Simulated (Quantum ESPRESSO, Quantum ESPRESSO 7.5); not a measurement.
**puckered SnTe, 1 layer: a series in strain along the first axis**

What law, if any, do the results for puckered SnTe, 1 layer follow against strain along the first axis?

Main program and level: Quantum ESPRESSO 7.5; plane-wave DFT, PBE, GBRV ultrasoft pseudopotentials.

## 1. The starting structure

The cell holds 4 atoms: 2 Sn and 2 Te. Cell: a = 4.570 Å, b = 4.550 Å, c = 17.981 Å, α = 90.0°, β = 90.0°, γ = 90.0°. It derives from SnTe. Vacuum lies along c.

As a file:

```cif
data_structure
_symmetry_space_group_name_H-M 'P 1'
_symmetry_Int_Tables_number 1
_cell_length_a 4.5700
_cell_length_b 4.5500
_cell_length_c 17.9808
_cell_angle_alpha 90.000
_cell_angle_beta 90.000
_cell_angle_gamma 90.000
_cell_volume 373.88
loop_
_atom_site_label
_atom_site_type_symbol
_atom_site_fract_x
_atom_site_fract_y
_atom_site_fract_z
_atom_site_occupancy
Sn1 Sn 0.06000 0.00000 0.41711 1
Te2 Te 0.44000 0.50000 0.42267 1
Te3 Te 0.94000 0.00000 0.57733 1
Sn4 Sn 0.56000 0.50000 0.58289 1
```

Set-up: Cell and atoms are first relaxed; each strained cell is then held, the other axis too, and the atoms relax in it. A periodic run with 15 Å of vacuum in the starting cell gives the vacuum levels, and bands follow along a path.

Members -2, -1, 0, 1 and 2 took the same steps and show in the table alone.

## 2. Variable-cell relaxation of the reference

What the set-up leaves free in this member is relaxed.

The input, ref.relax.in:

```
&control
  prefix = 'ref.relax'
  outdir = './out'
  pseudo_dir = './pseudo'
  nstep = 80
  forc_conv_thr = 0.0004
  calculation = 'vc-relax'
  etot_conv_thr = 1e-06
/
&system
  ibrav = 0
  nat = 4
  ntyp = 2
  ecutwfc = 50
  ecutrho = 250
  occupations = 'smearing'
  smearing = 'fd'
  degauss = 0.004
/
&electrons
  conv_thr = 1e-09
  mixing_beta = 0.4
  electron_maxstep = 120
  mixing_mode = 'plain'
/
&ions
/
&cell
  cell_dofree = '2Dxy'
  press_conv_thr = 0.3
/
ATOMIC_SPECIES
  Sn  118.7100  sn_pbe_v1.4.uspp.F.UPF
  Te  127.6000  te_pbe_v1.uspp.F.UPF
CELL_PARAMETERS angstrom
  4.57000000000000 0.00000000000000 0.00000000000000
  0.00000000000000 4.55000000000000 0.00000000000000
  0.00000000000000 0.00000000000000 17.98080000000000
ATOMIC_POSITIONS crystal
  Sn  0.060000000000 0.000000000000 0.417111585691
  Te  0.440000000000 0.500000000000 0.422673073501
  Te  0.940000000000 0.000000000000 0.577326926499
  Sn  0.560000000000 0.500000000000 0.582888414309
K_POINTS automatic
  8 8 1 0 0 0
```

On the command line:

```sh
$ OMP_NUM_THREADS=1 mpirun -n 8 pw.x -nk 4 -in ref.relax.in > ref.relax.out
```

The log of the run:

```text
Program PWSCF v.7.5 starts
[citation notice left out]

     Parallel version (MPI & OpenMP), running on       8 processor cores
     Number of MPI processes:                 8
     Threads/MPI process:                     1

     MPI processes distributed on     1 nodes
[...]
Current dimensions of program PWSCF are:
     Max number of different atomic species (ntypx) = 10
     Max number of k-points (npk) =  40000
     Max angular momentum in pseudopotentials (lmaxx) =  4
     Message from routine setup:
     using ibrav=0 with symmetry is DISCOURAGED, use correct ibrav instead

     K-points division:     npool     =       4
     R & G space division:  proc/nbgrp/npool/nimage =       2
     Subspace diagonalization in iterative solution of the eigenvalue problem:
     a serial algorithm will be used

     Parallelization info
     --------------------
     sticks:   dense  smooth     PW     G-vecs:    dense   smooth      PW
     Min         740     594    170                84284    60314    9336
     Max         741     595    171                84291    60319    9347
     Sum        1481    1189    341               168575   120633   18683

     Using Slab Decomposition

     bravais-lattice index     =            0
     lattice parameter (alat)  =       8.6360  a.u.
     unit-cell volume          =    2523.0927 (a.u.)^3
     number of atoms/cell      =            4
     number of atomic types    =            2
     number of electrons       =        40.00
     number of Kohn-Sham states=           24
     kinetic-energy cutoff     =      50.0000  Ry
     charge density cutoff     =     250.0000  Ry
     scf convergence threshold =      1.0E-09
     mixing beta               =       0.4000
     number of iterations used =            8  plain     mixing
     energy convergence thresh.=      1.0E-06
     force convergence thresh. =      4.0E-04
     press convergence thresh. =      3.0E-01
     Exchange-correlation= SLA  PW   PBE  PBE
                           (   1   4   3   4   0   0   0)
     nstep                     =           80

     celldm(1)=   8.636048  celldm(2)=   0.000000  celldm(3)=   0.000000
     celldm(4)=   0.000000  celldm(5)=   0.000000  celldm(6)=   0.000000

     crystal axes: (cart. coord. in units of alat)
               a(1) = (   1.000000   0.000000   0.000000 )
               a(2) = (   0.000000   0.995624   0.000000 )
               a(3) = (   0.000000   0.000000   3.934530 )

     reciprocal axes: (cart. coord. in units 2 pi/alat)
               b(1) = (  1.000000  0.000000  0.000000 )
               b(2) = (  0.000000  1.004396  0.000000 )
               b(3) = (  0.000000  0.000000  0.254160 )

     PseudoPot. # 1 for Sn read from file:
     ./pseudo/sn_pbe_v1.4.uspp.F.UPF
     Pseudo is Ultrasoft + core correction, Zval = 14.0
     Generated by new atomic code, or converted to UPF format
     Using radial grid of  891 points,  6 beta functions with:
                l(1) =   0
                l(2) =   0
                l(3) =   1
                l(4) =   1
                l(5) =   2
                l(6) =   2
     Q(r) pseudized with  8 coefficients,  rinner =    1.350   1.350   1.350
                                                       1.350   1.350

     PseudoPot. # 2 for Te read from file:
     ./pseudo/te_pbe_v1.uspp.F.UPF
     Pseudo is Ultrasoft + core correction, Zval =  6.0
     Generated by new atomic code, or converted to UPF format
     Using radial grid of  891 points,  5 beta functions with:
                l(1) =   0
                l(2) =   0
                l(3) =   1
                l(4) =   1
                l(5) =   2
     Q(r) pseudized with  6 coefficients,  rinner =    1.800   1.800   1.800
                                                       1.800   1.800

     atomic species   valence    mass     pseudopotential
     Sn               14.00   118.71000     Sn( 1.00)
     Te                6.00   127.60000     Te( 1.00)

      4 Sym. Ops. (no inversion) found ( 2 have fractional translation)

   Cartesian axes

     site n.     atom                  positions (alat units)
         1        Sn     tau(   1) = (   0.0600000   0.0000000   1.6411379  )
         2        Te     tau(   2) = (   0.4400000   0.4978118   1.6630197  )
         3        Te     tau(   3) = (   0.9400000   0.0000000   2.2715098  )
         4        Sn     tau(   4) = (   0.5600000   0.4978118   2.2933917  )

     number of k points=    25  Fermi-Dirac smearing, width (Ry)=  0.0040
                       cart. coord. in units 2pi/alat
        k(    1) = (   0.0000000   0.0000000   0.0000000), wk =   0.0312500
        k(    2) = (   0.0000000   0.1255495   0.0000000), wk =   0.0625000
        k(    3) = (   0.0000000   0.2510989   0.0000000), wk =   0.0625000
        k(    4) = (   0.0000000   0.3766484   0.0000000), wk =   0.0625000
        k(    5) = (   0.0000000  -0.5021978   0.0000000), wk =   0.0312500
        k(    6) = (   0.1250000   0.0000000   0.0000000), wk =   0.0625000
        k(    7) = (   0.1250000   0.1255495   0.0000000), wk =   0.1250000
        k(    8) = (   0.1250000   0.2510989   0.0000000), wk =   0.1250000
        k(    9) = (   0.1250000   0.3766484   0.0000000), wk =   0.1250000
        k(   10) = (   0.1250000  -0.5021978   0.0000000), wk =   0.0625000
[...]
k(   25) = (  -0.5000000  -0.5021978   0.0000000), wk =   0.0312500

     Dense  grid:   168575 G-vectors     FFT dimensions: (  48,  48, 180)

     Smooth grid:   120633 G-vectors     FFT dimensions: (  40,  40, 160)

     Estimated max dynamical RAM per process >     151.05 MB

     Estimated total dynamical RAM >       1.06 GB

     Check: negative core charge=   -0.000001

     Initial potential from superposition of free atoms

     starting charge      37.9995, renormalised to      40.0000

     negative rho (up, down):  3.300E-04 0.000E+00
     Starting wfcs are   26 randomized atomic wfcs

     total cpu time spent up to now is        1.4 secs

     per-process dynamical memory:    83.8 Mb

     Self-consistent Calculation

     iteration #  1     ecut=    50.00 Ry     beta= 0.40
     Davidson diagonalization with overlap
     ethr =  1.00E-02,  avg # of iterations =  3.3

     negative rho (up, down):  1.555E-04 0.000E+00

     total cpu time spent up to now is        3.8 secs

     total energy              =    -371.33159529 Ry
     estimated scf accuracy    <       1.21868660 Ry

     iteration #  2     ecut=    50.00 Ry     beta= 0.40
[...]
negative rho (up, down):  2.338E-04 0.000E+00

[...]
NEW-OLD atomic charge density approx. for the potential
     New effective cutoffs (rho, wfc):  249.74   49.99

     Check: negative core charge=   -0.000001

     negative rho (up, down):  4.283E-04 0.000E+00

     total cpu time spent up to now is       61.4 secs

     per-process dynamical memory:   117.7 Mb

     Self-consistent Calculation

     iteration #  1     ecut=    50.00 Ry     beta= 0.40
     Davidson diagonalization with overlap
     ethr =  1.00E-06,  avg # of iterations = 10.9

     negative rho (up, down):  4.295E-04 0.000E+00

     total cpu time spent up to now is       68.6 secs

     total energy              =    -371.54019033 Ry
     estimated scf accuracy    <       0.00011882 Ry

[...]
iteration #  7     ecut=    50.00 Ry     beta= 0.40
[...]
negative rho (up, down):  4.353E-04 0.000E+00

[...]
End of self-consistent calculation

[...]
the Fermi energy is     0.0528 ev

!    total energy              =    -371.54021020 Ry
     estimated scf accuracy    <          2.7E-10 Ry
     smearing contrib. (-TS)   =      -0.00000033 Ry
     internal energy E=F+TS    =    -371.54020986 Ry

     The total energy is F=E-TS. E is the sum of the following terms:
     one-electron contribution =    -893.77059242 Ry
     hartree contribution      =     458.98150329 Ry
     xc contribution           =    -114.79238931 Ry
     ewald contribution        =     178.04126858 Ry

     convergence has been achieved in   7 iterations

     negative rho (up, down):  4.353E-04 0.000E+00

     Forces acting on atoms (cartesian axes, Ry/au):

     atom    1 type  1   force =    -0.02352614    0.00000000   -0.00098795
     atom    2 type  2   force =     0.02352614    0.00000000   -0.00629157
     atom    3 type  2   force =     0.02352614   -0.00000000    0.00629157
     atom    4 type  1   force =    -0.02352614    0.00000000    0.00098795

     Total force =     0.047907     Total SCF correction =     0.000060

     Computing stress (Cartesian axis) and pressure

     negative rho (up, down):  4.353E-04 0.000E+00
          total   stress  (Ry/bohr**3)                   (kbar)     P=        4.04
   0.00005709   0.00000000   0.00000000            8.40        0.00        0.00
   0.00000000   0.00003280   0.00000000            0.00        4.82        0.00
   0.00000000   0.00000000  -0.00000754            0.00        0.00       -1.11

     Energy error            =      5.7E-03 Ry
     Gradient error          =      2.4E-02 Ry/Bohr
     Cell gradient error     =      8.4E+00 kbar

     number of scf cycles    =   3
     number of bfgs steps    =   2

     enthalpy           old  =    -371.5345298719 Ry
     enthalpy           new  =    -371.5402101980 Ry

     CASE: enthalpy          _new < enthalpy          _old

     new trust radius        =       0.0673597726 bohr
     new conv_thr            =       0.0000000006 Ry

     new unit-cell volume =   2563.86739 a.u.^3 (   379.92595 Ang^3 )
     density =      2.15309 g/cm^3

CELL_PARAMETERS (angstrom)
   4.612179328   0.000000000   0.000000000
   0.000000000   4.581247568   0.000000000
   0.000000000   0.000000000  17.980800000

ATOMIC_POSITIONS (crystal)
Sn               0.0427789887       -0.0000000000        0.4167447552
Te               0.4572210113        0.5000000000        0.4217121649
Te               0.9572210113       -0.0000000000        0.5782878351
Sn               0.5427789887        0.5000000000        0.5832552448

[...]
NEW-OLD atomic charge density approx. for the potential
     New effective cutoffs (rho, wfc):  249.70   49.98

     Check: negative core charge=   -0.000001

     negative rho (up, down):  4.369E-04 0.000E+00

     total cpu time spent up to now is       87.2 secs

     per-process dynamical memory:   117.7 Mb

[...]
!    total energy              =    -371.54571501 Ry
[...]
Total force =     0.027954     Total SCF correction =     0.000038
[...]
number of bfgs steps    =   3
[...]
new trust radius        =       0.0875394536 bohr
[...]
!    total energy              =    -371.54880697 Ry
[...]
Total force =     0.011864     Total SCF correction =     0.000034
[...]
number of bfgs steps    =   4
[...]
new trust radius        =       0.0339811832 bohr
[...]
!    total energy              =    -371.54927477 Ry
[...]
Total force =     0.009954     Total SCF correction =     0.000042
[...]
number of bfgs steps    =   5
[...]
new trust radius        =       0.0375290988 bohr
[...]
!    total energy              =    -371.54971513 Ry
[...]
Total force =     0.009611     Total SCF correction =     0.000025
[...]
!    total energy              =    -371.55466037 Ry
[...]
Total force =     0.000395     Total SCF correction =     0.000010
[...]
number of bfgs steps    =  31
[...]
new trust radius        =       0.0055097256 bohr
[...]
Self-consistent Calculation

     iteration #  1     ecut=    50.00 Ry     beta= 0.40
     Davidson diagonalization with overlap
     ethr =  1.00E-06,  avg # of iterations =  4.0

     Threshold (ethr) on eigenvalues was too large:
     Diagonalizing with lowered threshold

     Davidson diagonalization with overlap
     ethr =  9.74E-09,  avg # of iterations =  7.2

     negative rho (up, down):  3.430E-04 0.000E+00

     total cpu time spent up to now is     1119.4 secs

     total energy              =    -371.55466256 Ry
     estimated scf accuracy    <       0.00000335 Ry

[...]
iteration #  8     ecut=    50.00 Ry     beta= 0.40
[...]
negative rho (up, down):  3.429E-04 0.000E+00

[...]
End of self-consistent calculation

          k = 0.0000 0.0000 0.0000 ( 15097 PWs)   bands (ev):

   -21.6298 -21.6144 -21.6142 -21.6122 -21.6090 -21.6077 -21.6061 -21.6051
   -21.5951 -21.5950 -12.0729 -11.0062  -6.1908  -5.5177  -3.2195  -3.0462
    -3.0422  -1.9411  -1.9349  -1.1835   1.3810   2.8334   3.3616   3.7938

          k = 0.0000 0.1265 0.0000 ( 15085 PWs)   bands (ev):

   -21.6285 -21.6150 -21.6133 -21.6124 -21.6094 -21.6082 -21.6060 -21.6037
   -21.5957 -21.5950 -11.9938 -10.9707  -6.4874  -5.7381  -3.3759  -2.9269
    -2.7877  -1.8393  -1.5139  -1.2139   1.3037   3.0733   3.1403   3.1464

          k = 0.0000 0.2529 0.0000 ( 15081 PWs)   bands (ev):

   -21.6256 -21.6163 -21.6134 -21.6126 -21.6108 -21.6067 -21.6052 -21.6017
   -21.5975 -21.5955 -11.7686 -10.9010  -7.0594  -6.3170  -3.3686  -2.5843
    -2.2777  -1.5739  -1.3242  -0.7541   1.2167   1.9217   1.9538   2.7945

          k = 0.0000 0.3794 0.0000 ( 15050 PWs)   bands (ev):

   -21.6219 -21.6173 -21.6153 -21.6152 -21.6083 -21.6057 -21.6033 -21.5996
   -21.5994 -21.5962 -11.4406 -10.9095  -7.4554  -6.9719  -3.0618  -2.1461
    -2.0587  -1.3157  -1.1365  -0.0091   0.8509   1.0589   1.3567   1.7465

          k = 0.0000-0.5059 0.0000 ( 15052 PWs)   bands (ev):

   -21.6184 -21.6184 -21.6168 -21.6168 -21.6065 -21.6065 -21.6012 -21.6012
   -21.5977 -21.5977 -11.1066 -11.1066  -7.4193  -7.4193  -2.5870  -2.5870
    -1.4980  -1.4980  -0.3827  -0.3827   1.0070   1.0070   1.0840   1.0840

          k = 0.1264 0.0000 0.0000 ( 15107 PWs)   bands (ev):

   -21.6286 -21.6150 -21.6133 -21.6125 -21.6096 -21.6082 -21.6060 -21.6038
   -21.5958 -21.5951 -11.9941 -10.9711  -6.4865  -5.7378  -3.3751  -2.9287
    -2.7853  -1.8416  -1.5118  -1.2147   1.3042   3.1019   3.1063   3.1442

[...]
k = 0.3793
[key lines of the parts left out:]
total energy              =    -371.55466316 Ry
the Fermi energy is     0.3978 ev
convergence has been achieved in   9 iterations
```

The job ended after 22 min (8 MPI ranks of Arm Neoverse V1, shared host; peak memory 1.7 GiB).

The steps of the relaxation (22 of 39):

| step | energy less that of the first step (eV) | largest force (eV/Å) | volume (Å³) |
| --- | --- | --- | --- |
| 1 | 0.0000 | 1.0443 | 373.88 |
| 3 | -0.1707 | 0.6261 | 377.48 |
| 5 | -0.2876 | 0.1642 | 382.58 |
| 6 | -0.2940 | 0.1547 | 383.04 |
| 8 | -0.3072 | 0.1504 | 381.85 |
| 10 | -0.3338 | 0.1189 | 376.02 |
| 12 | -0.3409 | 0.1811 | 363.29 |
| 14 | -0.3583 | 0.0930 | 366.87 |
| 15 | -0.3595 | 0.0776 | 367.37 |
| 17 | -0.3623 | 0.0460 | 368.56 |
| 19 | -0.3631 | 0.0528 | 368.75 |
| 21 | -0.3650 | 0.0391 | 368.97 |
| 23 | -0.3664 | 0.0107 | 368.94 |
| 25 | -0.3667 | 0.0200 | 368.47 |
| 26 | -0.3669 | 0.0253 | 368.07 |
| 28 | -0.3671 | 0.0141 | 367.16 |
| 30 | -0.3672 | 0.0090 | 367.05 |
| 32 | -0.3672 | 0.0074 | 367.07 |
| 34 | -0.3673 | 0.0044 | 367.01 |
| 35 | -0.3673 | 0.0037 | 366.96 |
| 37 | -0.3674 | 0.0020 | 366.86 |
| 39 | -0.3525 | 0.0014 | 366.83 |

| cell as run | before | after | change |
| --- | --- | --- | --- |
| a (Å) | 4.570 | 4.518 | -1.1 % |
| b (Å) | 4.550 | 4.516 | -0.8 % |

The atoms that moved most (Å, along periodic axes as changes of fractional coordinates times the final cell, across vacuum about the mean position):

| atom | dx | dy | dz | length |
| --- | --- | --- | --- | --- |
| Te2 | 0.275 | 0.000 | -0.216 | 0.350 |
| Te3 | 0.275 | 0.000 | 0.216 | 0.350 |
| Sn4 | -0.275 | 0.000 | -0.164 | 0.320 |
| Sn1 | -0.275 | 0.000 | 0.164 | 0.320 |

The relaxed structure:

```cif
data_structure
_symmetry_space_group_name_H-M 'P 1'
_symmetry_Int_Tables_number 1
_cell_length_a 4.5179
_cell_length_b 4.5157
_cell_length_c 17.9808
_cell_angle_alpha 90.000
_cell_angle_beta 90.000
_cell_angle_gamma 90.000
_cell_volume 366.83
loop_
_atom_site_label
_atom_site_type_symbol
_atom_site_fract_x
_atom_site_fract_y
_atom_site_fract_z
_atom_site_occupancy
Sn1 Sn 0.99907 0.00000 0.42624 1
Te2 Te 0.50093 0.50000 0.41065 1
Te3 Te 0.00093 0.00000 0.58935 1
Sn4 Sn 0.49907 0.50000 0.57376 1
```

 The last row is no step: it is a fresh SCF in the final cell with a new plane-wave basis, +15 meV from the row before, a sign that the cell is biased by the basis (Pulay stress).

Numbers from this step:

| Item | Value |
| --- | --- |
| free energy | -5055.2439 eV |
| Fermi energy | 0.4018 eV |

[end of part 1 of 6]

[Logs are printed without paths, hosts, clocks, repeated set-up lines and the standing remarks that a program may print on its own settings, such as how far it seeks lower states.]

[Hosts, paths, dates, database ids (printed as entryN), source tags and the programs' standing remarks are cut or masked in the printed files.]

[Maps of the electrostatic potential energy from the unnamed code leave out the sawtooth potential of an applied field or a dipole correction, so their vacuum need not be flat; planar profiles and work functions include it.]
